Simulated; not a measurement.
Structure relaxation of SrO₃

Level of theory: DFT PBE, scalar-relativistic, plane waves, PAW.

SrO₃ was placed on the A15 structure type (Pm-3n, No. 223), with Sr in place of Si, O in place of Cr, at a guessed volume.

The final relaxation ran on this input, with the default PAW datasets:

```yaml
crystal:
  lattice:
    - [4.7492609519, 0.0, 0.0]
    - [0.0, 4.7492609519, 0.0]
    - [0.0, 0.0, 4.7492609519]
  atoms:
    - { symbol: Sr, position: [0.0, 0.0, 0.0] }
    - { symbol: Sr, position: [0.5, 0.5, 0.5] }
    - { symbol: O, position: [0.0, 0.5, 0.25], spin: 1.15 }
    - { symbol: O, position: [0.0, 0.5, 0.75], spin: 1.15 }
    - { symbol: O, position: [0.25, 0.0, 0.5], spin: 1.15 }
    - { symbol: O, position: [0.75, 0.0, 0.5], spin: 1.15 }
    - { symbol: O, position: [0.5, 0.75, 0.0], spin: 1.15 }
    - { symbol: O, position: [0.5, 0.25, 0.0], spin: 1.15 }
basis:
  ecutwfc: 420
kpoints:
  mp_grid: { grid: [8, 8, 8] }
hamiltonian:
  xc: pbe
scf:
  occupations: { method: gaussian, width: 0.1 }
output:
  forces: true
  stress: true
  eigenvalues: true
  populations: true
magnetization:
  spin_polarized: true
relax:
  adjacent_minimum: "off"
  f_tol: 0.01
  max_steps: 80
  cell: { stress_tol: 0.05 }
```

Launched as:

```bash
dft run input.yaml --threads 1 --pin off --max-ram 2560MiB --backend cpu --events-out ev --progress --plain --runs-dir out
```

It took 100 s on 1 thread of Arm Neoverse V2 (shared host), peak memory 0.49 GiB.

End of the output:

```
SCF converged after 5 iterations
Magnetization: 5.7428 μB (30.8714 up, 25.1286 down)
Absolute magnetization: 5.8227 μB (∫|ρ↑−ρ↓|, with the PAW one-centre terms)
Spin contamination: 0.0247 ħ² per cell (⟨S²⟩ above its minimum at these occupations)
Per-site moments (μB) at R_I (Å): [(-0.000597, 1.087171), (-0.000597, 1.087171), (0.922318, 0.972395), (0.922318, 0.972395), (0.922318, 0.972395), (0.922318, 0.972395), (0.922318, 0.972395), (0.922318, 0.972395)]
Free energy (F): -10481.837143 eV
Harris-Foulkes:  -10481.837143 eV  (|F-HF|=0.00e0)
Internal energy: -10481.806468 eV  (E = F + TS)
E sigma→0 (E₀):  -10481.821805 eV
Entropy (-TS):   -0.030675 eV (-3.834 meV/atom)
Fermi energy:    5.575290 eV
--- Per-component energies (eV) ---
  E_band       = -214.411182
  E_kinetic    = 1509.831154
  E_local      = -2784.973141  (includes V_loc(G=0)·N_el)
  E_nonlocal   = 698.827602
  E_hartree    = 762.783912
  E_xc         = -780.341802
  E_vxc        = -876.508773  (∫ρ·V_xc dr)
  E_paw        = -6330.457984  (= ΣΔE_a)
  E_vpaw       = -287.169711  (= ΣTr[D̂ρ^β])
  E_aug_tail   = 0.013742  (compensation charges beyond the density's cutoff)
  E_ewald      = -3557.489951
  E_smearing   = -0.030675  (= −TS)
  E_closure    =  0.000000  (closes the sum)
  Σ components = -10481.837143   (vs F -10481.837143, Δ=0.00e0)
--- Forces (eV/Å), atoms counted from 1 ---
  atom   1  Sr     0.00000000     0.00000000     0.00000000
  atom   2  Sr     0.00000000     0.00000000     0.00000000
  atom   3  O      0.00000000     0.00000000     0.00000000
  atom   4  O      0.00000000     0.00000000     0.00000000
  atom   5  O      0.00000000     0.00000000     0.00000000
  atom   6  O      0.00000000     0.00000000     0.00000000
  atom   7  O      0.00000000     0.00000000     0.00000000
  atom   8  O      0.00000000     0.00000000     0.00000000
  max |Σ_I F_I| component: 2.31e-18 eV/Å
--- Stress (GPa, compression-positive) ---
       -0.014267       0.000000       0.000000
        0.000000      -0.014267       0.000000
        0.000000       0.000000      -0.014267
  P = ⅓ Tr σ = -0.0143 GPa (-0.143 kbar)
  k-point 0 ↑: bands = ["-25.7510", "-25.6835", "-12.3426", "-11.5952", "-11.5952", "-10.7958", "-10.7958", "-10.7958", "-7.7576", "-7.7576", "-7.7576", "-7.7377", "-7.7377", "-7.7377", "1.3144", "1.3144", "2.2731", "2.6673", "2.6673", "2.6673", "3.2408", "3.2408", "3.2408", "4.2104", "4.2104", "4.2104", "4.3873", "4.3873", "4.3873", "6.0600", "6.0600", "6.0600", "14.3365", "15.2652", "15.2652", "15.4566", "15.4566", "15.4566", "16.6505", "16.6505"]
  k-point 1 ↑: bands = ["-25.7477", "-25.6854", "-12.3436", "-11.6845", "-11.5666", "-10.7980", "-10.7838", "-10.7838", "-7.7762", "-7.7762", "-7.7430", "-7.7430", "-7.7116", "-7.6874", "1.3618", "1.3697", "2.2218", "2.5718", "2.5718", "2.8169", "3.2757", "3.3747", "3.3747", "4.1709", "4.2210", "4.2211", "4.2211", "4.4014", "4.4014", "5.8648", "6.0558", "6.0558", "14.5338", "15.2200", "15.3870", "15.3870", "15.4011", "15.4738", "16.5537", "16.6101"]
  k-point 2 ↑: bands = ["-25.7386", "-25.6909", "-12.3395", "-11.8803", "-11.4784", "-10.8483", "-10.7543", "-10.7543", "-7.8363", "-7.8363", "-7.7413", "-7.7413", "-7.5979", "-7.5670", "1.4225", "1.4728", "2.4154", "2.4154", "2.4166", "3.0121", "3.3742", "3.6237", "3.6237", "3.8202", "4.0590", "4.2432", "4.2432", "4.4378", "4.4378", "5.3292", "6.0446", "6.0446", "15.0069", "15.1462", "15.1462", "15.1463", "15.5284", "15.7677", "16.3313", "16.3384"]
  k-point 34 ↓: bands = ["-25.7058", "-25.7058", "-10.2482", "-10.2482", "-10.2482", "-10.2482", "-10.2482", "-10.2482", "-7.2025", "-7.2025", "-7.2025", "-7.2025", "-7.2025", "-7.2025", "3.4367", "3.4367", "4.6954", "4.6954", "4.6954", "4.6954", "4.6954", "4.6954", "5.4200", "5.4200", "5.4200", "5.4200", "5.6096", "5.6096", "5.6096", "5.6096", "5.6096", "5.6096", "14.9695", "14.9695", "14.9695", "14.9695", "14.9695", "14.9695", "16.3112", "16.3112"]
--- Relaxed structure (4 steps of the walk, 4 accepted, 2 SCFs on fresh bases) ---
  F+E_penalty+E_count = -10481.83714276 eV   max|allowed force component| = 1.475e-17 eV/Å   (the final SCF, on the basis selected at the relaxed cell)
  cell:  # Å, volume = 104.7964 Å³
    - [4.714643, 0.000000, 0.000000]
    - [0.000000, 4.714643, 0.000000]
    - [0.000000, 0.000000, 4.714643]
  atoms:
    - { symbol: Sr, position: [0.000000, 0.000000, 0.000000] }
    - { symbol: Sr, position: [0.5, 0.5, 0.5] }
    - { symbol: O, position: [0.000000, 0.5, 0.25] }
    - { symbol: O, position: [0.000000, 0.5, 0.75] }
    - { symbol: O, position: [0.25, 0.000000, 0.5] }
    - { symbol: O, position: [0.750000, 0.000000, 0.5] }
    - { symbol: O, position: [0.5, 0.750000, 0.000000] }
    - { symbol: O, position: [0.5, 0.25, 0.000000] }
--- Löwdin populations: 8 sites ---
  site symbol q [e]    m [muB]
     0     Sr      8.2997    -0.0136
     1     Sr      8.2997    -0.0136
     2      O      6.5054     0.9734
     3      O      6.5054     0.9734
     4      O      6.5054     0.9734
     5      O      6.5054     0.9734
     6      O      6.5054     0.9734
     7      O      6.5054     0.9734
  spilling = 0.006573 (of n_electrons = 56.000000)
```

Absolute energies hang on the potentials; compare differences alone.

The result has space group Pm-3n (No. 223). Sr is coordinated by 12 O at 2.64 Å; around O lie 2 O at 2.36 Å, 4 Sr at 2.64 Å and 8 O at 2.89 Å.

Against the elements it lies at -0.45 eV/atom. The zero of energy is the elements' standard structures at the same level (O₂ as a molecule); no fitted shifts are applied.

The k mesh leaves about 4 meV/atom of noise in metals.

Symmetry constrained the relaxation, so the result can be a saddle point.